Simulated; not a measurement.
# MgZn3Te4 (ordering on wurtzite) by several functionals

All numbers come from an electronic-structure code. No spin polarisation and no zero-point or thermal motion; the cell was built from a prototype and may be hypothetical.

The cell is MgZn3Te4, ordered on the wurtzite lattice (P3m1) with 8 atoms a cell; cell and atoms were relaxed with r2SCAN. It is trigonal, P3m1 (No. 156); a = 4.368 Å, c = 14.453 Å in the conventional setting, 29.85 Å³ an atom. Mg has 4 Te at 2.74–2.80 Å; Zn has 4 Te at 2.66–2.67 Å; Zn has 4 Te at 2.65–2.67 Å; Te has 3 Zn at 2.67 Å and 1 Mg at 2.80 Å; Te has 4 Zn at 2.66–2.67 Å; Te has 4 Zn at 2.65–2.67 Å; Te has 1 Zn at 2.65 Å and 3 Mg at 2.74 Å.

```yaml
crystal:
  lattice:
    - [4.36801, 0.00000, 0.00000]
    - [-2.18400, 3.78280, 0.00000]
    - [0.00000, 0.00000, 14.45310]
  atoms:
    - { symbol: Mg, position: [0.33333, 0.66667, 0.00135] }
    - { symbol: Zn, position: [0.33333, 0.66667, 0.50040] }
    - { symbol: Zn, position: [0.66667, 0.33333, 0.25657] }
    - { symbol: Zn, position: [0.66667, 0.33333, 0.74425] }
    - { symbol: Te, position: [0.33333, 0.66667, 0.19543] }
    - { symbol: Te, position: [0.33333, 0.66667, 0.68416] }
    - { symbol: Te, position: [0.66667, 0.33333, 0.44017] }
    - { symbol: Te, position: [0.66667, 0.33333, 0.92766] }
```

Relaxed lattice by functional, symmetry kept:
```tsv
functional	k mesh	a (Å)	c (Å)	volume (Å³/atom)
PBE	6×6×2	4.413	14.579	30.73
r2SCAN	6×6×2	4.368	14.453	29.85
```

On this one geometry the levels give:

| level | k mesh | gap (eV) | kind | edges | least direct gap (eV) | rough cost |
| --- | --- | --- | --- | --- | --- | --- |
| PBE | 12×12×2 | 1.30 | direct | Γ | 1.30 | 4 core-minutes |
| r2SCAN | 12×12×2 | 1.84 | direct | Γ | 1.84 | 5 core-minutes |
| HSE06 | 6×6×2 | 2.26 | direct | Γ | 2.26 | 40 core-minutes |
| PBE0 | 6×6×2 | 2.87 | direct | Γ | 2.87 | 40 core-minutes |

PBE: smearing of 0.02 eV; the others have fixed occupations.
Wave cutoffs: 420 eV, 500 eV (r2SCAN).
Costs come from shared machines and give only the order; PBE's includes the band path. The runs had 4 threads of Arm Neoverse N1, with other jobs on the host.

The HSE06 gap is direct at Γ: 2.26 eV.

r2SCAN covers 56 % of the step from PBE to HSE06, while HSE06 needs about 9 times r2SCAN's rough cost (on a coarser mesh). Among these functionals the gap stays direct.

Spin-orbit coupling is left out, which matters wherever the heavy atoms make up the band edges.

The meshes of the hybrids are coarse, so their gaps aren't converged to the digits shown.
